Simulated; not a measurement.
## Energy ranking of Sc₂NF₃ structures

Method: DFT PBE, scalar-relativistic, plane waves, PAW. Settings: cutoff 420 eV, Γ-centred meshes spaced at most about 0.3 Å⁻¹ (2π included), Gaussian smearing. No spin polarisation.

The zero of energy is the elements' standard structures at the same level (F₂, N₂ as molecules); no fitted shifts are applied.

Temperature and zero-point effects are left out. Larger cells and other orderings weren't all tried, so the list isn't exhaustive. Kohn–Sham gaps at this level usually fall short of measured ones.

Invented guesses were relaxed alike, and ends that match in structure were merged. ΔE counts from the first row. Coordination counts F or N atoms around Sc (for each partner element, those within 1.25 times its shortest distance or 1.15 times the sum of covalent radii, where it is the nearest in units of that sum or under 1.3; a plus sign parts groups by distance over the sum of covalent radii; a slash parts the counts of unlike sites). The ends were matched against large subsets of the Crystallography Open Database and the Materials Project, so a missing match doesn't prove that a structure is unreported.

```csv
#,reached from,type and space group,atoms,Å³/atom,coordination,ΔE (meV/atom),gap on mesh (eV),in databases
1,a cell proposed by chemical analogy,P2_1 (No. 4),12,13.8,Sc 6,0,3.03,no match
2,a cell proposed by chemical analogy,Amm2 (No. 38),6,13.6,Sc 1+5/2+4,46,3.17,no match
3,a cell proposed by chemical analogy,Imm2 (No. 44),6,15.1,Sc 5/5+1,83,3.03,no match
4,Li3MnAs2 type (P-4m2),P-4m2 (No. 115),6,11.6,Sc 8,115,2.67,no match
```

The lowest: Space group P2_1 (No. 4), monoclinic, a = 5.405 Å, b = 5.424 Å, c = 6.259 Å, β = 115.4°. Sc on its first site is surrounded by 3 F at 2.04–2.13 Å, 2 N at 2.12–2.18 Å and 1 F at 2.28 Å; Sc on its second site is surrounded by 3 F at 2.04–2.13 Å, 2 N at 2.12–2.18 Å and 1 F at 2.28 Å; N has 4 Sc at 2.12–2.18 Å and 4 F at 2.73–2.77 Å; F on its first site is surrounded by 2 Sc at 2.06 Å and 3 F at 2.51–2.64 Å; F on its second site has 2 Sc at 2.04 Å and 4 F at 2.63–2.77 Å; 1 more site not described. Its energy over the elements is −3.140 eV/atom. Whether it is stable depends on the other phases of the system, which aren't compared here. An observed structure of this formula, if there is one, may be missing.

```cif
data_structure
_symmetry_space_group_name_H-M 'P2_1'
_symmetry_Int_Tables_number 4
_cell_length_a 5.4054
_cell_length_b 5.4237
_cell_length_c 6.2594
_cell_angle_alpha 90.000
_cell_angle_beta 115.390
_cell_angle_gamma 90.000
_cell_volume 165.78
loop_
_atom_site_label
_atom_site_type_symbol
_atom_site_symmetry_multiplicity
_atom_site_Wyckoff_symbol
_atom_site_fract_x
_atom_site_fract_y
_atom_site_fract_z
_atom_site_occupancy
Sc1 Sc 2 a 0.07319 0.42946 0.67111 1
Sc2 Sc 2 a 0.59700 0.98760 0.67092 1
N1 N 2 a 0.75529 0.70854 0.51061 1
F1 F 2 a 0.92845 0.20881 0.85949 1
F2 F 2 a 0.39099 0.45690 0.99967 1
F3 F 2 a 0.70776 0.20868 0.41481 1
```

The second: Space group Amm2 (No. 38), orthorhombic, a = 3.288 Å, b = 7.112 Å, c = 6.958 Å. Sc on its first site is surrounded by 2 N at 2.02 Å and 4 F at 2.21–2.30 Å; around Sc on its second site lie 1 N at 1.91 Å and 5 F at 2.14–2.27 Å; around N lie 3 Sc at 1.91–2.02 Å; F on a site of symmetry mm2 has 3 Sc at 2.27–2.30 Å; 1 more site not described. Counting F or N atoms around Sc, the first has Sc 6 and the second has Sc 1+5/2+4. Cells relaxed within their symmetry can be saddle points.

```
CELL_PARAMETERS angstrom
3.28815 0.00000 0.00000
0.00000 3.55614 3.47919
0.00000 -3.55614 3.47919
ATOMIC_POSITIONS crystal
Sc 0.50000 0.52726 0.52726
Sc 0.00000 0.97114 0.97114
N 0.00000 0.69595 0.69595
F 0.00000 0.29665 0.29665
F 0.50000 0.19492 0.81408
F 0.50000 0.81408 0.19492
```

Some candidate types were left out of the draw beforehand, so a known form may be missing.
